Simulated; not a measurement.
# SrO: a single-point run

Aim: a sound single-point run of SrO. The structure is shown as the input types it. The cell is built on a prototype (CsCl type) and needn't be the phase found in nature.

Computed with an electronic-structure code (density functional or hybrid calculation with the settings of its input, plane waves (as first typed), unless a step's input says otherwise).

2 further runs of the same task are left out: 2 that didn't finish.

### 1 Starting point

The structure is cubic, space group Pm-3m (No. 221). Conventional cell: a = 3.103 Å, b = 3.103 Å, c = 3.103 Å, α = 90.00°, β = 90.00°, γ = 90.00°. Sr (site symmetry m-3m) is surrounded by 8 O at 2.69 Å. O (site symmetry m-3m) is surrounded by 8 Sr at 2.69 Å.

Structure file:

```
Sr O
1.0
     3.10287    0.00000    0.00000
     0.00000    3.10287    0.00000
     0.00000    0.00000    3.10287
Sr O
1 1
Direct
  0.00000 0.00000 0.00000
  0.50000 0.50000 0.50000
```

### 2 The calculation

input.yaml reads:

```yaml
crystal:
  lattice:
    - [3.1028650671, 0.0, 0.0]
    - [0.0, 3.1028650671, 0.0]
    - [0.0, 0.0, 3.1028650671]
  atoms:
    - { symbol: Sr, position: [0.0, 0.0, 0.0] }
    - { symbol: O, position: [0.5, 0.5, 0.5] }
kpoints:
  mp_grid: { grid: [6, 6, 6] }
hamiltonian:
  xc: pbe
scf:
  occupations: { method: fixed }
  n_extra_bands: 4
  convergence: { dr2_threshold: 0.01 }
  max_iter: 68
output:
  forces: true
  stress: true
  eigenvalues: true
```

Launch:

```sh
> dft run input.yaml --threads 4 --pin off --max-ram 3686MiB --backend cpu --events-out ev --progress --plain --runs-dir out
```

**Question.** How will this run end, and is anything wrong with its input?

The program finished normally, with warnings (force scf threshold loose, stress scf threshold loose). Its log warns: «scf.convergence.dr2_threshold = 1e-2 eV is looser than this run's default, which is 1e-7 eV or tighter. The error in the forces grows as the threshold's square root ...»

The threshold asked is loose, but the program put off the close and ended at dr2 = 2.7e-8, so little accuracy was lost here.

To check: delete scf.convergence.dr2_threshold (the default then holds).

Of two timed runs behind this (inputs of 2 atoms), the shorter took 0.27 s of wall time and the longer 0.31 s, on 4 threads (processor not recorded). For example: PBE single point, 0.31 s. The program was a development build.
